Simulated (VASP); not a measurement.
NaAu2:

```
Na Au
1.0
     1.48191    0.85558    7.46920
    -1.48191    0.85558    7.46920
     0.00000   -1.71116    7.46920
Na Au
1 2
Direct
  0.00000 0.00000 0.00000
  0.22296 0.22296 0.22296
  0.77704 0.77704 0.77704
```

The cell was built by a generator and needn't be a form met in nature.

```yaml
Program: VASP 6.6.1
Task: relaxation of cell and atoms
Functional: LDA
Potentials_or_basis: VASP PAW LDA potentials, release 64 (Na_pv, Au)
Cutoff: 600 eV
k_mesh: 10 × 10 × 10
Occupations: fermi-dirac, width 0.05 eV
Spin: no spin polarisation
```

At the start: pressure -7.6 GPa; volume 18.94 Å³/atom.

Question: Where does the relaxation end?

Answer: Over 12 steps the energy falls by 46.4 meV/atom and the volume is 17.24 Å³/atom (-9.0 %); space group R-3m (No. 166, to 0.05 Å).

Step by step:
```csv
step,energy change (eV),largest force (eV/Å),pressure (GPa),volume (Å³)
1,0.0000,0.2176,-7.62,56.82
2,-0.1082,0.2149,4.79,49.73
3,-0.1373,0.0453,-0.02,51.75
4,-0.1372,0.0531,0.19,51.65
5,-0.1385,0.0444,0.22,51.63
6,-0.1391,0.0356,0.26,51.61
7,-0.1392,0.0055,-0.26,51.85
8,-0.1393,0.0180,-0.07,51.75
9,-0.1393,0.0190,-0.04,51.75
10,-0.1393,0.0175,-0.05,51.75
11,-0.1393,0.0090,-0.02,51.73
12,-0.1393,0.0048,-0.01,51.71
```

Final structure:
```
CELL_PARAMETERS angstrom
1.42755 0.82420 7.32527
-1.42755 0.82420 7.32527
0.00000 -1.64839 7.32527
ATOMIC_POSITIONS crystal
Na 0.00000 0.00000 0.00000
Au 0.22298 0.22298 0.22298
Au 0.77702 0.77702 0.77702
```

Timing: the LDA cell relaxation behind this (3 atoms in its input) took 59 min of wall time on one MPI rank of Intel Xeon Platinum 8488C (Sapphire Rapids). Command: `mpirun -np 1 vasp_std > vasp.out`. The host was shared, so the time is rough.
